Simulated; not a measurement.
Trial structures of ZnGe2N2: starts and ends

Method: DFT PBE, scalar-relativistic, plane waves, PAW. All cells share a 420 eV cutoff and Γ-centred k meshes spaced about 0.3 Å⁻¹ or finer (0.25 for metals, 2π included). No spin polarisation in the final relaxations.

Each guess was relaxed in cell and atoms at zero pressure, within the symmetry of its start. All energies are static (0 K, no zero-point motion). Coordination counts N atoms around Ge and Zn (those within 1.25 times the shortest such distance or 1.15 times the sum of covalent radii; the shortest distance is added where it is long for a bond).

| guess | made from | start group | V start (Å³/atom) | end group | V end (Å³/atom) | coordination at the end | gap on mesh (eV) | E over the lowest end (meV/atom) |
| --- | --- | --- | --- | --- | --- | --- | --- | --- |
| 1 | a cell proposed by chemical analogy | Ibam | 14.1 | Ibam | 14.1 | Zn 4, Ge 2 | 0 | 52 |
| 2 | Ge2SeN2 type | Cmc2_1 | 14.6 | Cmc2_1 | 20.0 | Zn 6 from 3.5 Å, Ge 3 | 0 | 0 |
| 3 | NiAg2O2 type | R-3m | 12.6 | R-3m | 15.3 | Zn 6, Ge 3 | 1.09 | 130 |
| 4 | a cell proposed by chemical analogy | P-3m1 | 14.2 | ? | ? | ? | ? | ? |

Guess 4 as it starts:

```cif
data_structure
_symmetry_space_group_name_H-M 'P 1'
_symmetry_Int_Tables_number 1
_cell_length_a 3.2000
_cell_length_b 3.2000
_cell_length_c 8.0000
_cell_angle_alpha 90.000
_cell_angle_beta 90.000
_cell_angle_gamma 120.000
_cell_volume 70.94
loop_
_atom_site_label
_atom_site_type_symbol
_atom_site_fract_x
_atom_site_fract_y
_atom_site_fract_z
_atom_site_occupancy
Zn1 Zn 0.00000 0.00000 0.00000 1
Ge1 Ge 0.33333 0.66667 0.34500 1
Ge2 Ge 0.66667 0.33333 0.65500 1
N1 N 0.00000 0.00000 0.76600 1
N2 N 0.00000 0.00000 0.23400 1
```

**Question.** Fill in the missing row: what does this guess relax into, and where does it rank?

**Answer.** It ends in space group P-3m1 (No. 164), with a = 3.125 Å, c = 8.031 Å, 13.6 Å³/atom and no gap. It lies 30 meV/atom over the lowest end, above guess 2 and below guess 1. The shortest distance is 1.98 Å (Zn–N) in this end and 1.87 Å (Ge–N) in the lowest (guess 2).

```cif
data_structure
_symmetry_space_group_name_H-M 'P-3m1'
_symmetry_Int_Tables_number 164
_cell_length_a 3.1254
_cell_length_b 3.1254
_cell_length_c 8.0307
_cell_angle_alpha 90.000
_cell_angle_beta 90.000
_cell_angle_gamma 120.000
_cell_volume 67.94
loop_
_atom_site_label
_atom_site_type_symbol
_atom_site_symmetry_multiplicity
_atom_site_Wyckoff_symbol
_atom_site_fract_x
_atom_site_fract_y
_atom_site_fract_z
_atom_site_occupancy
Zn1 Zn 1 a 0.00000 0.00000 0.00000 1
Ge1 Ge 2 d 0.33333 0.66667 0.35662 1
N1 N 2 c 0.00000 0.00000 0.75357 1
```

The zero of energy is the elements' standard structures at the same level (N₂ as a molecule); no fitted shifts are applied.

**Question.** Is the lowest end bound against the elements?

**Answer.** No: its formation energy is +0.20 eV/atom. A positive value: parting into the elements would lower its energy.

No dispersion correction is applied, so the spacing and binding between layers, chains or molecules are poorly described (R-3m), and this can change margins and order among such cells. Kohn–Sham gaps at this level usually fall short of measured ones. The zero gap of P-3m1, Ibam may come from the functional, which often closes small gaps. With atoms moved at random, Cmc2_1 came back. Without a clear test, and held by symmetry: P-3m1, Ibam and R-3m. A lower structure may well exist outside this small set. Some candidate types were left out of the draw beforehand, so a known form may be missing.

Timing: 8 of the runs behind this (PBE cell relaxation; inputs of 5 to 10 atoms) needed 9.6 s to 10 min of wall time each (median 1.8 min), on one thread of Intel Xeon at 2.7 GHz. Launch command: `dft run input.yaml --threads 1 --pin off --max-ram 2560MiB --backend cpu --events-out ev --progress --plain --runs-dir out`. The hosts were shared, so the times are rough. The program was a development build.
